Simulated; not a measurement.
# CuS, blende type, relaxed

Wanted: the geometry at rest of CuS, blende type (a structure type of another compound, with these elements put in), relaxing the atoms in a fixed cell, and its electronic structure there.

Program: an electronic-structure code. Level of theory: DFT, r2SCAN, collinear spin, plane waves, PAW. These are calculated values, not measurements.

**1. Geometry**

It takes space group F-43m (No. 216, cubic). The conventional cell has a = 5.559 Å, b = 5.559 Å, c = 5.559 Å, α = 90.00°, β = 90.00°, γ = 90.00°. Cu (site symmetry -43m) has 4 S at 2.41 Å as nearest neighbours. S (site symmetry -43m) has 4 Cu at 2.41 Å as nearest neighbours.

In its conventional cell, by symmetry (the run takes the cell typed in the input):

```cif
data_structure
_symmetry_space_group_name_H-M 'F-43m'
_symmetry_Int_Tables_number 216
_cell_length_a 5.5593
_cell_length_b 5.5593
_cell_length_c 5.5593
_cell_angle_alpha 90.000
_cell_angle_beta 90.000
_cell_angle_gamma 90.000
_cell_volume 171.82
loop_
_atom_site_label
_atom_site_type_symbol
_atom_site_symmetry_multiplicity
_atom_site_Wyckoff_symbol
_atom_site_fract_x
_atom_site_fract_y
_atom_site_fract_z
_atom_site_occupancy
Cu1 Cu 4 a 0.00000 0.00000 0.00000 1
S1 S 4 c 0.75000 0.75000 0.25000 1
```

The first density is read from a saved solution for the starting cell.

**2. Relaxing**

The input, input.yaml:

```yaml
crystal:
  lattice:
    - [2.77966358, 2.77966358, 0.0]
    - [-2.77966358, 2.77966358, 0.0]
    - [0.0, 0.0, 5.55932717]
  atoms:
    - { symbol: Cu, position: [0.0, 0.0, 0.0], spin: 1.0 }
    - { symbol: Cu, position: [0.5, 0.5, 0.5], spin: -1.0 }
    - { symbol: S, position: [0.5, 0.0, 0.25] }
    - { symbol: S, position: [0.0, 0.5, 0.75] }
kpoints:
  mp_grid: { grid: [6, 6, 4], shift: [0, 0, 0] }
magnetization:
  spin_polarized: true
scf:
  occupations: { method: fermi_dirac }
  lower_state_search: "off"
hamiltonian:
  pseudopotentials: { kind: paw }
  xc: r2scan
basis:
  ecutwfc: 500
  fft_grid_basis: typed
relax:
  max_steps: 40
  f_tol: 0.03
output:
  forces: true
  stress: true
  eigenvalues: true
  bader: true
  populations: true
  elf: true
  write_potential: true
  volumetric_format: npy
  dos:
    e_range: [-12, 8]
    de: 0.05
    projected: { site_lists: { Cu: [Cu], S: [S] } }
checkpoint:
  read: saved_state
```

Launch:

```
$ dft run input.yaml --threads 2 --pin off --max-ram 4096MiB --backend cpu --events-out ev --progress --plain --runs-dir out
```

Standard output:

```text
Warning: output.stress: scf.convergence.dr2_threshold = 1e-7 eV (the SCF's general default) is looser than the 4e-10 eV advised for a printed stress (1e-10 eV for each atom of the cell: 4). What an SCF threshold leaves in a stress goes as its square root, and in the free energy as the threshold itself, and one threshold admits the most on a small cell: of the crystals measured, under no hybrid functional and no lock of the moments, on runs that ended without the residual-converged pass, on stresses that held no estimate of that error, the worst erred by over 100 MPa in a component at 1e-7 eV an atom and by under 5 at 1e-10. Every solve of this run answers to scf.convergence.dr2_threshold, and the tensor of one is reported: a single SCF on the reported geometry and on this run's grids (its basis.xc_grid and basis.ecutrho_ratio typed), with scf.convergence.dr2_threshold at 4e-10 eV or tighter, prints it and tightens no other solve. Else set scf.convergence.dr2_threshold to 4e-10 eV or tighter. The threshold is an SCF's pass mark: one that does not reach it within its budget of iterations ends unconverged, or closes short of it on a stop that the run arms, and scf.convergence.dr2_threshold's page says what that costs each kind of run
Warning: RAYON_NUM_THREADS=2 ignored (pool sized by the plan → 2); use --threads N
Engine: dft, aarch64-unknown-linux-gnu
Pseudopotentials: kind: paw
Pseudopotential: Cu, paw, valence charge 19, recommended cutoff 500 eV (meta_gga), Cu.paw
Pseudopotential: S, paw, valence charge 6, recommended cutoff 500 eV (meta_gga), S.paw
Functional definition: r2SCAN
  parameter k0 = 0.174
  parameter k1 = 0.065
  parameter a1 = 4.9479
  exchange = r2scan_x(k0 = k0, k1 = k1, a1 = a1)
  correlation = r2scan_c
Crystal: 4 atoms, lattice volume = 85.909 Å³
Basis set: ecut = 500 eV, 2173 PW (Γ), exchange–correlation on 120×120×180 points (64 copies of the dense FFT grid, shifted against one another)
Bands: 32, of which v1, the nominal top of the filled ones, is band 25 counted from 1 (24 counted from 0)
Symmetry: 8 space group operations
Space group: P-4m2 (ITA 115), of the structure as read, at distance tolerance 4.4e-5 Å
Magnetic group: BNS 115.290 (UNI 950), of the structure as read, at distance tolerance 4.4e-5 Å
k-points: 30 of 144 (time reversal used)
Non-local potential: Cu, projectors of the file, l = 0: 3, l = 1: 2, l = 2: 3, l = 3: 1
Non-local potential: S, projectors of the file, l = 0: 2, l = 1: 2, l = 2: 2
PAW form: soft (Blöchl's): semilocal exchange-correlation on the pseudo side does not see the compensation charge
PAW frozen core: Cu, regenerated for the run's functional (the file was generated under x = pbe(κ = 0.804, μ = 0.2195149727645171), c = pbe(β = 0.06672455060314922))
PAW frozen core: S, regenerated for the run's functional (the file was generated under x = pbe(κ = 0.804, μ = 0.2195149727645171), c = pbe(β = 0.06672455060314922))
PAW one-centre angular grid: Cu, 590 points (default); XC on 160 Gauss nodes
PAW one-centre angular grid: S, 302 points (default); XC on 160 Gauss nodes
Initial density: read from a saved state, or passed on in memory by an earlier SCF of this step, an earlier step, the calling program or the single point that the run made first
Starting moments: Σ|m| = 2 μB on 2 of 4 sites; this step starts from the density that it was given
Initial wavefunctions: pseudopotential atomic-orbital guess
Functional: x = r2scan, c = r2scan; τ floored in thin density (d = 2e-4 eV/Å³)
the translation (0.5, 0.5, 0.5) carries every atom to within crystal.symmetry.tolerance of an atom of its element with the starting moment reversed, but both spin channels are solved: the run starts from a saved state that isn't shown to keep it, or this solve from the single point that its walk made first
iter 1 solved again at ethr=1.92e-6 eV; its pass at ethr=3.10e-3 eV (dr2=9.61e-4 eV) is discarded
SCF iter   1: F=-15074.462144 eV  HF=-15074.021810 eV  |F-HF|=4.40e-1  |Δ(HF+E_count)|=         —  Δρ=5.61e-3 (↑5.60e-3 ↓5.61e-3)  dr2=8.85e-4  dr2_τ=4.04e-4  dr2_m=2.37e-2  M=0.001 μB ∫|m|=0.031 μB  β_m=0.30  ethr=1.92e-6  ⟨swp⟩=3.0  Hψ=12396  notcnv=0
preconditioner: auto → Kerker (q_TF=auto, 2.493 Å⁻¹)  [metal: Δε(μ)=0.028 eV  Ē_g=9.457 eV  σ=0.100 eV  W_gap=0.07  n_scr=20 (ndim 8)  ℏωp=23.4 eV  f_vac=0.113  D(μ)=4.54/eV (n_scr^D=36)]
spin=Collinear: Kerker preconditioning applied to the charge; magnetization (m = ρ↑ − ρ↓) channel mixes plain (no charge-response kernel on spin).
SCF iter   2: F=-15074.475877 eV  HF=-15074.366728 eV  |F-HF|=1.09e-1  |Δ(HF+E_count)|=   3.45e-1  Δρ=4.09e-3 (↑4.09e-3 ↓4.07e-3)  dr2=1.27e-3  dr2_τ=1.87e-3  dr2_m=1.22e-2  M=0.001 μB ∫|m|=0.020 μB  β_m=0.30  ethr=1.77e-6  ⟨swp⟩=2.2  Hψ=4097  notcnv=0  κ⁻¹=1.0e0(r=1)
SCF iter   3: F=-15074.479500 eV  HF=-15074.423199 eV  |F-HF|=5.63e-2  |Δ(HF+E_count)|=   5.65e-2  Δρ=2.93e-3 (↑2.93e-3 ↓2.92e-3)  dr2=6.99e-4  dr2_τ=9.73e-4  dr2_m=6.16e-3  M=0.000 μB ∫|m|=0.015 μB  β_m=1.00  ethr=1.77e-6  ⟨swp⟩=2.0  Hψ=4080  notcnv=0  κ⁻¹=9.3e-3(r=2)
SCF iter   4: F=-15074.483041 eV  HF=-15074.483090 eV  |F-HF|=4.94e-5  |Δ(HF+E_count)|=   5.99e-2  Δρ=3.90e-4 (↑3.90e-4 ↓3.79e-4)  dr2=2.63e-4  dr2_τ=7.94e-6  dr2_m=1.41e-5  M=-0.000 μB ∫|m|=0.003 μB  β_m=0.30  ethr=1.40e-6  ⟨swp⟩=2.0  Hψ=4080  notcnv=0  κ⁻¹=7.6e-4(r=3)
SCF iter   5: F=-15074.483233 eV  HF=-15074.483236 eV  |F-HF|=3.26e-6  |Δ(HF+E_count)|=   1.46e-4  Δρ=2.36e-4 (↑2.36e-4 ↓2.30e-4)  dr2=9.56e-5  dr2_τ=9.24e-7  dr2_m=7.48e-6  M=-0.000 μB ∫|m|=0.003 μB  β_m=0.30  ethr=5.26e-7  ⟨swp⟩=2.0  Hψ=3202  notcnv=0  κ⁻¹=6.9e-4(r=4)
SCF iter   6: F=-15074.483331 eV  HF=-15074.483290 eV  |F-HF|=4.09e-5  |Δ(HF+E_count)|=   5.37e-5  Δρ=9.01e-5 (↑8.85e-5 ↓9.01e-5)  dr2=4.82e-6  dr2_τ=4.80e-7  dr2_m=3.92e-6  M=-0.000 μB ∫|m|=0.002 μB  β_m=0.30  ethr=1.91e-7  ⟨swp⟩=2.0  Hψ=2825  notcnv=0  κ⁻¹=1.1e-4(r=5)
SCF iter   7: F=-15074.483332 eV  HF=-15074.483312 eV  |F-HF|=2.06e-5  |Δ(HF+E_count)|=   2.19e-5  Δρ=6.99e-5 (↑6.99e-5 ↓6.35e-5)  dr2=3.75e-6  dr2_τ=1.44e-7  dr2_m=2.07e-6  M=-0.001 μB ∫|m|=0.002 μB  β_m=0.30  ethr=9.64e-9  ⟨swp⟩=2.0  Hψ=3086  notcnv=0  κ⁻¹=8.6e-5(r=6)
SCF iter   8: F=-15074.483334 eV  HF=-15074.483323 eV  |F-HF|=1.07e-5  |Δ(HF+E_count)|=   1.17e-5  Δρ=4.36e-5 (↑4.31e-5 ↓4.36e-5)  dr2=1.36e-6  dr2_τ=5.27e-8  dr2_m=1.09e-6  M=-0.001 μB ∫|m|=0.002 μB  β_m=0.30  ethr=7.50e-9  ⟨swp⟩=2.0  Hψ=2947  notcnv=0  κ⁻¹=3.6e-5(r=7)
SCF iter   9: F=-15074.483335 eV  HF=-15074.483329 eV  |F-HF|=5.69e-6  |Δ(HF+E_count)|=   6.12e-6  Δρ=2.95e-5 (↑2.95e-5 ↓2.93e-5)  dr2=2.94e-7  dr2_τ=2.59e-8  dr2_m=5.87e-7  M=-0.001 μB ∫|m|=0.002 μB  β_m=0.30  ethr=2.71e-9  ⟨swp⟩=2.0  Hψ=2956  notcnv=0  κ⁻¹=3.1e-6(r=8)
SCF iter  10: F=-15074.483336 eV  HF=-15074.483333 eV  |F-HF|=3.06e-6  |Δ(HF+E_count)|=   3.21e-6  Δρ=2.29e-5 (↑2.20e-5 ↓2.29e-5)  dr2=2.00e-7  dr2_τ=1.30e-8  dr2_m=3.25e-7  M=-0.001 μB ∫|m|=0.001 μB  β_m=0.92  ethr=5.88e-10  ⟨swp⟩=2.0  Hψ=3452  notcnv=0
Mixer restart at iter 10: flushing history
spin-set hold released at iteration 10 (site moments contracting): the magnetisation degrees of freedom join the quasi-Newton model from the next iteration; the mixer history was flushed
SCF iter  11: F=-15074.483336 eV  HF=-15074.483336 eV  |F-HF|=1.14e-7  |Δ(HF+E_count)|=   3.40e-6  Δρ=9.52e-6 (↑8.47e-6 ↓9.52e-6)  dr2=5.91e-8  dr2_τ=1.40e-9  dr2_m=4.35e-8  M=-0.001 μB ∫|m|=0.001 μB  β_m=1.20  ethr=2.00e-10  ⟨swp⟩=6.0  Hψ=11996  notcnv=0  κ⁻¹=1.0e0(r=1)
iter 12 did not close the SCF: its close was put off for a magnetic moment that had not settled (scf_convergence_deferred on its scf_iter line)
SCF iter  12: F=-15074.483336 eV  HF=-15074.483336 eV  |F-HF|=5.64e-8  |Δ(HF+E_count)|=   1.25e-7  Δρ=5.29e-6 (↑3.32e-6 ↓5.29e-6)  dr2=3.05e-8  dr2_τ=3.80e-10  dr2_m=5.17e-9  M=-0.000 μB ∫|m|=0.001 μB  β_m=1.20  ethr=1.18e-10  ⟨swp⟩=7.2  Hψ=10633  notcnv=0  κ⁻¹=8.7e-2(r=2)
iter 13 did not close the SCF: its close was put off for a magnetic moment that had not settled (scf_convergence_deferred on its scf_iter line)
SCF iter  13: F=-15074.483336 eV  HF=-15074.483336 eV  |F-HF|=4.98e-8  |Δ(HF+E_count)|=   2.53e-8  Δρ=3.06e-6 (↑3.06e-6 ↓1.84e-6)  dr2=1.27e-8  dr2_τ=1.25e-10  dr2_m=1.29e-9  M=-0.000 μB ∫|m|=0.000 μB  β_m=1.20  ethr=6.09e-11  ⟨swp⟩=5.0  Hψ=10725  notcnv=0  κ⁻¹=8.5e-2(r=3)
iter 14 did not close the SCF: its close was put off for a magnetic moment that had not settled (scf_convergence_deferred on its scf_iter line)
```

[end of part 1 of 2]

Cost: the run behind this (4 atoms in its input) needed 73 s of wall time on 2 threads of Arm Neoverse V2, with a peak memory of 0.63 GiB. The host was shared with other jobs. The program was a development build.
